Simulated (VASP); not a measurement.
# Al2O3 in VASP: single point with LDA

Aim: the single point of Al2O3 with LDA.

All numbers are computed with VASP 6.6.1; they aren't measurements. Logs are shortened: lines on timing, memory, paths and dates and some standing lists are left out, and cuts for length are marked.

**1. The slab as given**

The cell holds a slab with vacuum, 30 atoms: a = 4.759 Å, b = 4.759 Å, c = 23.991 Å, α = 90.00°, β = 90.00°, γ = 120.00°.

**2. Single point, LDA**

File INCAR:

```
SYSTEM = Al2O3
ALGO = Normal
EDIFF = 1E-7
ENCUT = 450
ISIF = 2
ISMEAR = -1
LASPH = .True.
LCHARG = .False.
LREAL = .False.
LWAVE = .False.
NELM = 60
PREC = Accurate
SIGMA = 0.05
```

File KPOINTS:

```
k-points
0
Gamma
  3 3 1
  0 0 0
```

File POSCAR:

```
Al2O3
1.0
    4.7590000000      0.0000000000      0.0000000000
   -2.3795000000      4.1214149000      0.0000000000
    0.0000000000      0.0000000000     23.9910000000
Al O
12 18
Direct
    1.0000000000      0.0000000000      0.3236061000
    1.0000000000      0.0000000000      0.7157962107
    0.6666667000      0.3333333000      0.5108608000
    0.6666667000      0.3333333000      0.4016729000
    0.3333333000      0.6666667000      0.6876656000
    0.3333333000      0.6666667000      0.5797905000
    1.0000000000      0.0000000000      0.4891392000
    1.0000000000      0.0000000000      0.5983271000
    0.6666667000      0.3333333000      0.6763939000
    0.6666667000      0.3333333000      0.2842037893
    0.3333333000      0.6666667000      0.3123344000
    0.3333333000      0.6666667000      0.4202095000
    0.3072129000      0.9844969000      0.2765623000
    0.0155030000      0.3227161000      0.2765623000
    0.6772839000      0.6927871000      0.2765623000
    0.9730490000      0.3348365000      0.4553409000
    0.6651635000      0.6382126000      0.4553409000
    0.3617875000      0.0269509000      0.4553409000
    0.6444201000      0.6674320000      0.6347740000
    0.3325681000      0.9769883000      0.6347740000
    0.0230118000      0.3555798000      0.6347740000
    0.6936174000      0.9984969000      0.5446591000
    0.0015032000      0.6951207000      0.5446591000
    0.3048792000      0.3063824000      0.5446591000
    0.3594538000      0.3488365000      0.7234377000
    0.6511636000      0.0106172000      0.7234377000
    0.9893828000      0.6405463000      0.7234377000
    0.0222466000      0.6659014000      0.3652260000
    0.3340986000      0.3563451000      0.3652260000
    0.6436549000      0.9777535000      0.3652260000
```

Potentials or basis: VASP PAW LDA potentials, release 64 (Al, O).

The run is started by

```
$ cat potpaw_LDA.64/Al/POTCAR potpaw_LDA.64/O/POTCAR > POTCAR
$ mpirun -np 1 vasp_std > vasp.out
```

OUTCAR:

```text
SYSTEM = Al2O3
   EDIFF = 1E-7
   ENCUT = 450
   ISIF = 2
   ISMEAR = -1
   LASPH = .True.
   LREAL = .False.
   NELM = 60
   PREC = Accurate

 ion  position               nearest neighbor table
   1  0.000  0.000  0.324-  13 1.88  15 1.88  14 1.88  30 1.92  29 1.92  28 1.92  11 2.76  11 2.76
                            11 2.76  10 2.91  10 2.91  10 2.91   4 3.33   4 3.33   4 3.33
   2  0.000  0.000  0.716-  26 1.70  27 1.70  25 1.70  21 2.54  20 2.54  19 2.54   8 2.82   5 2.83
                             5 2.83   5 2.83   9 2.91   9 2.91   9 2.91
   3  0.667  0.333  0.511-  22 1.85  23 1.85  24 1.85  16 1.97  18 1.97  17 1.97   4 2.62   7 2.80
                             7 2.80   7 2.80   6 3.21   6 3.21   6 3.21
   4  0.667  0.333  0.402-  30 1.86  29 1.86  28 1.86  16 1.94  18 1.94  17 1.94   3 2.62  12 2.78
                            12 2.78  12 2.78  10 2.82   1 3.33   1 3.33   1 3.33
   5  0.333  0.667  0.688-  27 1.80  26 1.80  25 1.80  19 1.95  20 1.95  21 1.95   6 2.59   9 2.76
                             9 2.76   9 2.76   2 2.83   2 2.83   2 2.83
   6  0.333  0.667  0.580-  23 1.85  22 1.85  24 1.85  19 1.98  20 1.98  21 1.98   5 2.59   8 2.78
                             8 2.78   8 2.78   3 3.21   3 3.21   3 3.21
   7  0.000  0.000  0.489-  17 1.85  16 1.85  18 1.85  24 1.97  23 1.97  22 1.97   8 2.62   3 2.80
                             3 2.80   3 2.80  12 3.21  12 3.21  12 3.21
   8  0.000  0.000  0.598-  21 1.86  20 1.86  19 1.86  24 1.94  23 1.94  22 1.94   7 2.62   6 2.78
                             6 2.78   6 2.78   2 2.82   9 3.33   9 3.33   9 3.33
   9  0.667  0.333  0.676-  25 1.88  27 1.88  26 1.88  20 1.92  21 1.92  19 1.92   5 2.76   5 2.76
                             5 2.76   2 2.91   2 2.91   2 2.91   8 3.33   8 3.33   8 3.33
  10  0.667  0.333  0.284-  14 1.70  13 1.70  15 1.70  30 2.54  29 2.54  28 2.54   4 2.82  11 2.83
                            11 2.83  11 2.83   1 2.91   1 2.91   1 2.91
  11  0.333  0.667  0.312-  15 1.80  13 1.80  14 1.80  28 1.95  30 1.95  29 1.95  12 2.59   1 2.76
                             1 2.76   1 2.76  10 2.83  10 2.83  10 2.83
  12  0.333  0.667  0.420-  18 1.85  17 1.85  16 1.85  28 1.98  30 1.98  29 1.98  11 2.59   4 2.78
                             4 2.78   4 2.78   7 3.21   7 3.21   7 3.21
  13  0.307  0.984  0.277-  10 1.70  11 1.80   1 1.88
  14  0.016  0.323  0.277-  10 1.70  11 1.80   1 1.88
  15  0.677  0.693  0.277-  10 1.70  11 1.80   1 1.88
  16  0.973  0.335  0.455-   7 1.85  12 1.85   4 1.94   3 1.97
  17  0.665  0.638  0.455-   7 1.85  12 1.85   4 1.94   3 1.97
  18  0.362  0.027  0.455-   7 1.85  12 1.85   4 1.94   3 1.97
  19  0.644  0.667  0.635-   8 1.86   9 1.92   5 1.95   6 1.98   2 2.54
  20  0.333  0.977  0.635-   8 1.86   9 1.92   5 1.95   6 1.98   2 2.54
  21  0.023  0.356  0.635-   8 1.86   9 1.92   5 1.95   6 1.98   2 2.54
  22  0.694  0.998  0.545-   3 1.85   6 1.85   8 1.94   7 1.97
  23  0.002  0.695  0.545-   3 1.85   6 1.85   8 1.94   7 1.97
  24  0.305  0.306  0.545-   3 1.85   6 1.85   8 1.94   7 1.97
  25  0.359  0.349  0.723-   2 1.70   5 1.80   9 1.88
  26  0.651  0.011  0.723-   2 1.70   5 1.80   9 1.88
  27  0.989  0.641  0.723-   2 1.70   5 1.80   9 1.88
  28  0.022  0.666  0.365-   4 1.86   1 1.92  11 1.95  12 1.98  10 2.54
  29  0.334  0.356  0.365-   4 1.86   1 1.92  11 1.95  12 1.98  10 2.54
  30  0.644  0.978  0.365-   4 1.86   1 1.92  11 1.95  12 1.98  10 2.54

  LATTYP: Found a hexagonal cell.
 ALAT       =     4.7590000000
 C/A-ratio  =     5.0411851229

  Lattice vectors:

 A1 = (   4.7590000000,   0.0000000000,   0.0000000000)
 A2 = (  -2.3795000000,   4.1214149000,   0.0000000000)
 A3 = (   0.0000000000,   0.0000000000,  23.9910000000)

Analysis of symmetry for initial positions (statically):
=====================================================================
 Subroutine PRICEL returns:
 Original cell was already a primitive cell.

 Routine SETGRP: Setting up the symmetry group for a
 hexagonal supercell.

 Subroutine GETGRP returns: Found  6 space group operations
 (whereof  3 operations were pure point group operations)
 out of a pool of 24 trial point group operations.

The static configuration has the point symmetry C_3 .
 The point group associated with its full space group is S_6 .

Analysis of symmetry for dynamics (positions and initial velocities):
=====================================================================
 Subroutine PRICEL returns:
 Original cell was already a primitive cell.

 Routine SETGRP: Setting up the symmetry group for a
 hexagonal supercell.

 Subroutine GETGRP returns: Found  6 space group operations
 (whereof  3 operations were pure point group operations)
 out of a pool of 24 trial point group operations.

The dynamic configuration has the point symmetry C_3 .
 The point group associated with its full space group is S_6 .

[... 88 lines left out ...]
 Grid dimensions read from file:
 generate k-points for:    3    3    1

 Generating k-lattice:

  Cartesian coordinates                     Fractional coordinates (reciprocal lattice)
     0.070042726  0.040439187  0.000000000     0.333333333  0.000000000  0.000000000
     0.000000000  0.080878373  0.000000000     0.000000000  0.333333333  0.000000000
     0.000000000  0.000000000  0.041682298     0.000000000  0.000000000  1.000000000

  Length of vectors
     0.080878373  0.080878373  0.041682298

  Shift w.r.t. Gamma in fractional coordinates (k-lattice)
     0.000000000  0.000000000  0.000000000

 Subroutine IBZKPT returns following result:
 ===========================================

 Found      3 irreducible k-points:

 Following reciprocal coordinates:
            Coordinates               Weight
  0.000000  0.000000  0.000000      1.000000
  0.333333  0.000000  0.000000      6.000000
  0.333333  0.333333  0.000000      2.000000
   k-points           NKPTS =      3   k-points in BZ     NKDIM =      3   number of bands    NBANDS=     88
   number of dos      NEDOS =    301   number of ions     NIONS =     30
   total plane-waves  NPLWV = 217728
   dimension x,y,z NGX =    36 NGY =   36 NGZ =  168
   dimension x,y,z NGXF=    72 NGYF=   72 NGZF=  336
   ions per type =              12  18
   NGX,Y,Z   is equivalent  to a cutoff of  12.58, 12.58, 11.64 a.u.
   NGXF,Y,Z  is equivalent  to a cutoff of  25.15, 25.15, 23.28 a.u.
 SYSTEM =  Al2O3
   PREC   = accura    normal or accurate (medium, high low for compatibility)
   ISTART =      0    job   : 0-new  1-cont  2-samecut
   ICHARG =      2    charge: 1-file 2-atom 10-const
   ISPIN  =      1    spin polarized calculation?
   LNONCOLLINEAR =      F non collinear calculations
   LSORBIT =      F    spin-orbit coupling
   LASPH  =      T    aspherical Exc in radial PAW
   ENCUT  =  450.0 eV  33.07 Ry    5.75 a.u.   8.23  8.23 41.50*2*pi/ulx,y,z
   NELM   =     60;   NELMIN=  2; NELMDL= -5     # of ELM steps
   EDIFF  = 0.1E-06   stopping-criterion for ELM
   LREAL  =      F    real-space projection
   EDIFFG = 0.1E-05   stopping-criterion for IOM
   NSW    =      0    number of steps for IOM
   IBRION =     -1    ionic relax: 0-MD 1-quasi-New 2-CG
   NFREE  =      0    steps in history (QN), initial steepest desc. (CG)
   ISIF   =      2    stress and relaxation
   ISYM   =      2    0-nonsym 1-usesym 2-fastsym
   POTIM  = 0.5000    time-step for ionic-motion
   TEBEG  =    0.0;   TEEND  =   0.0 temperature during run
   PSTRESS=    0.0 pullay stress
   NELECT =     144.0000    total number of electrons
   NUPDOWN=      -1.0000    fix difference up-down
   EMIN   =  10.00;   EMAX   =-10.00  energy-range for DOS
   EFERMI =   0.00;   METHOD = LEGACY
   ISMEAR =    -1;   SIGMA  =   0.05  broadening in eV -4-tet -1-fermi 0-gaus
   EFERMI_NEDOS =   21; number of points for ismear=-14 and -15
   IALGO  =     38    algorithm
   IMIX   =      4    mixing-type and parameters
     AMIX     =   0.40;   BMIX     =  1.00
     AMIX_MAG =   1.60;   BMIX_MAG =  1.00
  volume/ion in A,a.u.               =      15.69       105.85
  Fermi-wavevector in a.u.,A,eV,Ry     =   1.103212  2.084768 16.559325  1.217076
  Thomas-Fermi vector in A             =   2.239666
   LORBIT       =      0    0 simple, 1 ext, 2 COOP (PROOUT), +10 PAW based schemes
   GGA     = CA    functional components
   LHFCALC =     F    Hartree Fock is set to
   AEXX    =    0.0000 exact exchange contribution
   IVDW    =     0    specifies the selected vdW correction
   LEPSILON=     F    determine dielectric tensor
   LRPA    =     F    only Hartree local field effects (RPA)
 non-spin polarized calculation
  energy-cutoff  :      450.00
  volume of cell :      470.55
 maximum number of plane-waves:     10230
 NGX is ok and might be reduce to    36
   NGX = 17   NGY = 17   NGZ = 83

 number of electron     144.0000028 magnetization

 Free energy of the ion-electron system (eV)
  ---------------------------------------------------
  ext. energy  EPLUGINS =         0.00000000
  ---------------------------------------------------
  free energy    TOTEN  =      -243.95919827 eV

  energy without entropy =     -243.95919827  energy(sigma->0) =     -243.95919827

 E-fermi :   0.6612     XC(G=0):  -7.0353

 val. band max:       -0.5834203043   @ k =   0.0000   0.0000   0.0000
 cond. band min:       4.7702694856   @ k =   0.0000   0.0000   0.0000
 fundamental gap:      5.3536897899
 Fermi energy:         0.6612479457

 k-point     1 :       0.0000    0.0000    0.0000
  band No.  band energies     occupation
      1     -20.3536      2.00000
      2     -19.8782      2.00000
      3     -19.2893      2.00000
      4     -18.5873      2.00000
      5     -17.7415      2.00000
      6     -17.7415      2.00000
[... 250 lines left out ...]
     83       8.6798      0.00000
     84       8.9443      0.00000
 [bands above 84 left out]

------------------------ aborting loop because EDIFF is reached ----------------------------------------

  FORCE on cell =-STRESS in cart. coord.  units (eV):
  Direction    XX          YY          ZZ          XY          YZ          ZX
  --------------------------------------------------------------------------------------
  -------------------------------------------------------------------------------------
  Total        6.4159690      6.4159690      0.0330441     -0.0000002     -0.0000000      0.0000000
  in kB       21.8455231     21.8455231      0.1125108     -0.0000005     -0.0000000      0.0000000
  external PRESSURE =      14.6011857 kB  Pullay stress =       0.0000000 kB

 VOLUME and BASIS-vectors are now :
 -----------------------------------------------------------------------------
  energy-cutoff  :      450.00
  volume of cell :      470.55
      direct lattice vectors                 reciprocal lattice vectors
     4.759000000  0.000000000  0.000000000     0.210128178  0.121317560  0.000000000
    -2.379500000  4.121414900  0.000000000     0.000000000  0.242635120  0.000000000
     0.000000000  0.000000000 23.991000000     0.000000000  0.000000000  0.041682298

 POSITION                                       TOTAL-FORCE (eV/Angst)
 -----------------------------------------------------------------------------------
      0.00000      0.00000      7.76363         0.000000      0.000000     -1.425285
      0.00000      0.00000     17.17267         0.000000      0.000000      1.728067
      2.37950      1.37380     12.25606         0.000000     -0.000000      0.001845
      2.37950      1.37380      9.63653         0.000000      0.000000      0.637196
     -0.00000      2.74761     16.49779         0.000000      0.000000      1.549985
     -0.00000      2.74761     13.90975         0.000000      0.000000     -0.038178
[... 22 lines left out ...]
      0.74205      1.46865      8.76214         0.396201     -0.007789      0.343948
      0.73659      4.02973      8.76214        -0.191355      0.347015      0.343948
 -----------------------------------------------------------------------------------
    total drift:                                0.001100     -0.001008     -0.001115

  FREE ENERGIE OF THE ION-ELECTRON SYSTEM (eV)
  ---------------------------------------------------
  free  energy   TOTEN  =      -243.9591982747 eV

  energy  without entropy=     -243.9591982747  energy(sigma->0) =     -243.95919827
```

Wall time 2.8 min (1 thread of Intel Xeon Platinum 8488C (Sapphire Rapids), shared host); peak memory 0.39 GiB.

What came out:

```yaml
Free_energy: -243.9592 eV
Largest_force: 1.728 eV/Å
Band_gap_on_the_k_mesh: 5.35 eV, direct
```

Forces on the atoms (eV/Å):
```
Al   0.000  0.000 -1.425
Al   0.000  0.000  1.728
Al   0.000  0.000  0.002
Al   0.000  0.000  0.637
Al   0.000  0.000  1.550
Al   0.000  0.000 -0.038
Al   0.000  0.000 -0.002
Al   0.000  0.000 -0.637
Al   0.000  0.000  1.425
Al   0.000  0.000 -1.728
Al   0.000  0.000 -1.550
Al   0.000  0.000  0.038
O   -0.044 -0.025  0.984
O    0.044 -0.026  0.984
O    0.000  0.051  0.984
O    0.017 -0.004  0.014
O   -0.004  0.017  0.014
O   -0.012 -0.012  0.014
O    0.205  0.339 -0.344
O   -0.396  0.008 -0.344
O    0.191 -0.347 -0.344
O   -0.017  0.004 -0.014
O    0.004 -0.017 -0.014
O    0.012  0.012 -0.014
O    0.044  0.025 -0.984
O   -0.044  0.026 -0.984
O    0.000 -0.051 -0.984
O   -0.205 -0.339  0.344
O    0.396 -0.008  0.344
O   -0.191  0.347  0.344
```

Levels at points of the mesh, in eV from the valence-band top:
```tsv
k point	band 70	band 71	band 72	band 73	band 74	band 75
(0.00, 0.00, 0.00)	-0.01	0.00	0.00	5.35	5.75	6.90
```

Caveat: the k mesh is coarse (spacing up to 0.51 Å⁻¹), so the values aren't converged; the cutoff is under 1.25 times the usual one of these potentials, so pressure, stress and relaxed cells hold a basis-set (Pulay) error. As with any semilocal functional, this LDA gap is likely too small.
